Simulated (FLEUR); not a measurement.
# BPt (I4/mmm) in FLEUR: single point with PBE

Aim: the single point of BPt with PBE.

Program: FLEUR MaX-R8.1 (later development tree). These are calculated values, not measurements. Logs are shortened: lines on timing, memory, paths and dates and some standing lists are left out, and cuts for length are marked.

### Step 1. Starting point

The structure is tetragonal, space group I4/mmm (No. 139). The conventional cell has a = 3.223 Å, b = 3.223 Å, c = 4.503 Å, α = 90.00°, β = 90.00°, γ = 90.00°. B (site symmetry 4/mmm) has 6 Pt at 2.25 to 2.28 Å as nearest neighbours. Around Pt (site symmetry 4/mmm) lie 6 B at 2.25 to 2.28 Å.

The cell was built by a generator and needn't be a form met in nature.

### Step 2. Single point, PBE

inp.xml

```xml
<?xml version="1.0" encoding="UTF-8" standalone="no"?>
<fleurInput fleurInputVersion="0.39">
   <comment>
      BPt                                                                                                 
   </comment>
   <calculationSetup>
      <cutoffs Kmax="5.07" Gmax="15.7" GmaxXC="15.7" numbands="0"/>
      <scfLoop itmax="60" minDistance="0.00001" maxIterBroyd="15" imix="Anderson" alpha="0.05" precondParam="0.0" spinf="2.0" sdNocoIR="T"/>
      <coreElectrons ctail="T" frcor="F" kcrel="0" coretail_lmax="0"/>
      <xcFunctional name="pbe" relativisticCorrections="F"/>
      <magnetism jspins="1"/>
      <soc l_soc="F" theta="0.0" phi="0.0" spav="F"/>
      <expertModes spex="0" secvar="F"/>
      <geometryOptimization l_f="T" forcealpha="1.0" forcemix="BFGS" epsdisp="0.0005" epsforce="0.0002"/>
      <ldaU l_linMix="F" mixParam="0.05" spinf="1.0"/>
   </calculationSetup>
   <cell>
      <bzIntegration valenceElectrons="21.0" mode="hist" fermiSmearingEnergy="0.00183747">
         <kPointListSelection listName="default-1"/>
         <!-- k-points included here -->
         <xi:include xmlns:xi="http://www.w3.org/2001/XInclude" href="kpts.xml"> </xi:include>
      </bzIntegration>
      <!-- symmetry operations included here -->
      <xi:include xmlns:xi="http://www.w3.org/2001/XInclude" href="sym.xml"> </xi:include>
      <bulkLattice scale="1.0">
         <bravaisMatrix>
            <row-1>   -3.0449526487137155     3.0449526487137155     4.2549574576861842</row-1>
            <row-2>    3.0449526487137155    -3.0449526487137155     4.2549574576861842</row-2>
            <row-3>    3.0449526487137155     3.0449526487137155    -4.2549574576861842</row-3>
         </bravaisMatrix>
      </bulkLattice>
   </cell>
   <atomSpecies>
      <species name="Boron (B)" element="B" atomicNumber="5">
         <mtSphere radius="1.42" gridPoints="483" logIncrement="0.021"/>
         <atomicCutoffs lmax="8" lnonsphr="8"/>
         <electronConfig flipSpins="F">
            <coreConfig>(1s1/2)</coreConfig>
            <valenceConfig>(2s1/2) (2p1/2) (2p3/2)</valenceConfig>
            <stateOccupation state="(2p1/2)" spinUp="0.166667" spinDown="0.166667"/>
            <stateOccupation state="(2p3/2)" spinUp="0.333333" spinDown="0.333333"/>
         </electronConfig>
         <energyParameters s="2" p="2" d="3" f="4"/>
         <lo type="SCLO" l="0" n="2" eDeriv="2"/>
         <lo type="SCLO" l="1" n="2" eDeriv="2"/>
         <lo type="SCLO" l="2" n="3" eDeriv="2"/>
      </species>
      <species name="Platinum (Pt)" element="Pt" atomicNumber="78">
         <mtSphere radius="2.4" gridPoints="819" logIncrement="0.016"/>
         <atomicCutoffs lmax="10" lnonsphr="10"/>
         <electronConfig flipSpins="F">
            <coreConfig>(1s1/2) (2s1/2) (2p1/2) (2p3/2) (3s1/2) (3p1/2) (3p3/2) (4s1/2) (3d3/2) (3d5/2) (4p1/2) (4p3/2) (4d3/2) (4d5/2) (4f5/2) (4f7/2)</coreConfig>
            <valenceConfig>(5s1/2) (5p1/2) (5p3/2) (6s1/2) (5d3/2) (5d5/2)</valenceConfig>
            <stateOccupation state="(6s1/2)" spinUp="0.500000" spinDown="0.500000"/>
            <stateOccupation state="(5d3/2)" spinUp="1.800000" spinDown="1.800000"/>
            <stateOccupation state="(5d5/2)" spinUp="2.700000" spinDown="2.700000"/>
         </electronConfig>
         <energyParameters s="6" p="6" d="5" f="5"/>
         <lo type="SCLO" l="0" n="5" eDeriv="0"/>
         <lo type="SCLO" l="1" n="5" eDeriv="0"/>
         <lo type="SCLO" l="1" n="5" eDeriv="1"/>
         <lo type="SCLO" l="2" n="5" eDeriv="2"/>
         <lo type="SCLO" l="3" n="5" eDeriv="2"/>
      </species>
   </atomSpecies>
   <atomGroups>
      <atomGroup species="Boron (B)">
         <relPos label="                   1">1.000/2.000 1.000/2.000 .0000000000</relPos>
         <force calculate="T" relaxXYZ="TTT"/>
      </atomGroup>
      <atomGroup species="Platinum (Pt)">
         <relPos label="                   2">.0000000000 .0000000000 .0000000000</relPos>
         <force calculate="T" relaxXYZ="TTT"/>
      </atomGroup>
   </atomGroups>
   <output dos="F" band="F" slice="F">
      <checks vchk="F" cdinf="F"/>
      <bandDOS minEnergy="-.5*Htr" maxEnergy="0.5*Htr" sigma="0.015" storeEVData="T"/>
      <vacuumDOS vacdos="F" integ="F" star="F" nstars="0" locx1="0.0" locy1="0.0" locx2="0.0" locy2="0.0" nstm="0" tworkf="0.0"/>
      <unfoldingBand unfoldBand="F" supercellX="1" supercellY="1" supercellZ="1"/>
      <plotting iplot="0" polar="F">
         <plot TwoD="T" vec1="  1.0  0.0  0.0" vec2="  0.0  1.0  0.0" vec3="  0.0  0.0  1.0" zero="  0.0  0.0  0.0" file="plot"/>
      </plotting>
      <chargeDensitySlicing numkpt="0" minEigenval="0.0" maxEigenval="0.0" nnne="0" pallst="F"/>
      <specialOutput eonly="F"/>
      <moessbauerParams electricFieldGradient="T" isomerShift="T" coreHyperfine="T" valenceHyperfine="T"/>
      <magneticCircularDichroism mcd="F" energyLo="-10.0" energyUp="0.0"/>
   </output>
  <!-- We include the file relax.xml here to enable relaxations (see documentation) -->
  <xi:include xmlns:xi="http://www.w3.org/2001/XInclude" href="relax.xml"> <xi:fallback/> </xi:include>
</fleurInput>
```

crystal.txt

```
BPt
&input cartesian=F /
-1.6113195500  1.6113195500  2.2516265200
1.6113195500  -1.6113195500  2.2516265200
1.6113195500  1.6113195500  -2.2516265200
1.8897261246
1.0 1.0 1.0

2
5 0.5000000000  0.5000000000  0.0000000000
78 0.0000000000  0.0000000000  0.0000000000

&kpt div1=12 div2=12 div3=12 gamma=T /
```

Potentials or basis: all-electron, FLAPW.

Run with:

```
inpgen -f crystal.txt -profile fastHighL
# inp.xml edited to the form shown
fleur_MPI
```

Output:

```text
Welcome to FLEUR        (www.flapw.de)
      MaX-Release 8.1          (www.max-centre.eu)

 ========== k-point set info ==========
 Selected k-point list: default-1
 k-point list type: mesh
 12 x 12 x 12
 Number of k points: 163

 ------------Calculation Setup---------------------------
 Number of MPI-tasks      :            1
 Number of PE/node        :            1
 Number of OMP-threads    :            1
 Most efficient MPI parallelization for:
           1         163
 Additional eigenvalue parallelization possible
 Number of basis functions:          430
 Approximate size of matrices (H+S) per k-point:         0.003 GB
 --------------------------------------------------------
Nuclear radius smaller than smallest radial mesh point for atom type 1 -- skipping its core isomer shift
Nuclear radius smaller than smallest radial mesh point for atom type 1 -- skipping its isomer shift
 Iteration:     1   Distance:      23.68030511 me/bohr^3
Nuclear radius smaller than smallest radial mesh point for atom type 1 -- skipping its core isomer shift
Nuclear radius smaller than smallest radial mesh point for atom type 1 -- skipping its isomer shift
 Iteration:     2   Distance:      19.75341334 me/bohr^3
Nuclear radius smaller than smallest radial mesh point for atom type 1 -- skipping its core isomer shift
Nuclear radius smaller than smallest radial mesh point for atom type 1 -- skipping its isomer shift
 Iteration:     3   Distance:       8.51942298 me/bohr^3
Nuclear radius smaller than smallest radial mesh point for atom type 1 -- skipping its core isomer shift
Nuclear radius smaller than smallest radial mesh point for atom type 1 -- skipping its isomer shift
 Iteration:     4   Distance:       4.78554745 me/bohr^3
Nuclear radius smaller than smallest radial mesh point for atom type 1 -- skipping its core isomer shift
Nuclear radius smaller than smallest radial mesh point for atom type 1 -- skipping its isomer shift
 Iteration:     5   Distance:       2.60127582 me/bohr^3
Nuclear radius smaller than smallest radial mesh point for atom type 1 -- skipping its core isomer shift
Nuclear radius smaller than smallest radial mesh point for atom type 1 -- skipping its isomer shift
 Iteration:     6   Distance:       0.95189678 me/bohr^3
Nuclear radius smaller than smallest radial mesh point for atom type 1 -- skipping its core isomer shift
Nuclear radius smaller than smallest radial mesh point for atom type 1 -- skipping its isomer shift
 Iteration:     7   Distance:       0.32014209 me/bohr^3
Nuclear radius smaller than smallest radial mesh point for atom type 1 -- skipping its core isomer shift
Nuclear radius smaller than smallest radial mesh point for atom type 1 -- skipping its isomer shift
 Iteration:     8   Distance:       0.05640649 me/bohr^3
Nuclear radius smaller than smallest radial mesh point for atom type 1 -- skipping its core isomer shift
Nuclear radius smaller than smallest radial mesh point for atom type 1 -- skipping its isomer shift
 Iteration:     9   Distance:       0.01997915 me/bohr^3
Nuclear radius smaller than smallest radial mesh point for atom type 1 -- skipping its core isomer shift
Nuclear radius smaller than smallest radial mesh point for atom type 1 -- skipping its isomer shift
 Iteration:    10   Distance:       0.00327041 me/bohr^3
Nuclear radius smaller than smallest radial mesh point for atom type 1 -- skipping its core isomer shift
Nuclear radius smaller than smallest radial mesh point for atom type 1 -- skipping its isomer shift
 Iteration:    11   Distance:       0.00230246 me/bohr^3
Nuclear radius smaller than smallest radial mesh point for atom type 1 -- skipping its core isomer shift
Nuclear radius smaller than smallest radial mesh point for atom type 1 -- skipping its isomer shift
 Iteration:    12   Distance:       0.00035908 me/bohr^3
Nuclear radius smaller than smallest radial mesh point for atom type 1 -- skipping its core isomer shift
Nuclear radius smaller than smallest radial mesh point for atom type 1 -- skipping its isomer shift
 Iteration:    13   Distance:       0.00005904 me/bohr^3
Nuclear radius smaller than smallest radial mesh point for atom type 1 -- skipping its core isomer shift
Nuclear radius smaller than smallest radial mesh point for atom type 1 -- skipping its isomer shift
 Iteration:    14   Distance:       0.00002827 me/bohr^3
Nuclear radius smaller than smallest radial mesh point for atom type 1 -- skipping its core isomer shift
Nuclear radius smaller than smallest radial mesh point for atom type 1 -- skipping its isomer shift
 Iteration:    15   Distance:       0.00001460 me/bohr^3
Nuclear radius smaller than smallest radial mesh point for atom type 1 -- skipping its core isomer shift
Nuclear radius smaller than smallest radial mesh point for atom type 1 -- skipping its isomer shift
 Iteration:    16   Distance:       0.00001219 me/bohr^3
Nuclear radius smaller than smallest radial mesh point for atom type 1 -- skipping its core isomer shift
Nuclear radius smaller than smallest radial mesh point for atom type 1 -- skipping its isomer shift
 Iteration:    17   Distance:       0.00000483 me/bohr^3
Nuclear radius smaller than smallest radial mesh point for atom type 1 -- skipping its core isomer shift
Nuclear radius smaller than smallest radial mesh point for atom type 1 -- skipping its isomer shift

 ********************************************************************
 Run finished successfully
 Stop message:
   Structural relaxation: Done
 ********************************************************************
```

Run time: 7.3 min. Hardware: 1 thread of Arm Neoverse N1, shared host; peak memory 0.08 GiB.

What came out:

```yaml
Free_energy: -502636.7147 eV
Band_gap_on_the_k_mesh: none (metal or under the smearing width)
Valence_electrons_inside_the_program's_atomic_spheres: B 1.02; Pt 16.25 (radii B 1.42, Pt 2.4 bohr)
```

Levels at points of the mesh, in eV from the Fermi level:
| k point | band 8 | band 9 | band 10 | band 11 | band 12 | band 13 |
| --- | --- | --- | --- | --- | --- | --- |
| (0.00, 0.00, 0.00) | -4.15 | -3.63 | -3.59 | 2.14 | 2.16 | 2.16 |
| (0.00, 0.00, 0.50) | -2.74 | -1.82 | -1.78 | -0.35 | -0.28 | 1.30 |
| (0.00, 0.50, 0.00) | -5.95 | -2.36 | -2.32 | -0.65 | 7.33 | 7.37 |
| (0.50, 0.50, 0.50) | -2.71 | -1.80 | -1.80 | -0.41 | -0.41 | 1.46 |

Core levels (eV from the Fermi level):
```tsv
atom	levels
1 B	1s1/2 -175.0
2 Pt	1s1/2 -78313.0, 2s1/2 -13744.8, 2p1/2 -13171.5, 2p3/2 -11442.2, 3s1/2 -3226.5, 3p1/2 -2969.6, 3p3/2 -2589.5, 4s1/2 -691.5, 3d3/2 -2162.6, 3d5/2 -2080.7, 4p1/2 -582.6, 4p3/2 -492.1, 4d3/2 -313.9, 4d5/2 -297.1, 4f5/2 -69.5, 4f7/2 -66.1
```

Spin-orbit coupling is left out, which matters for the levels of Pt.
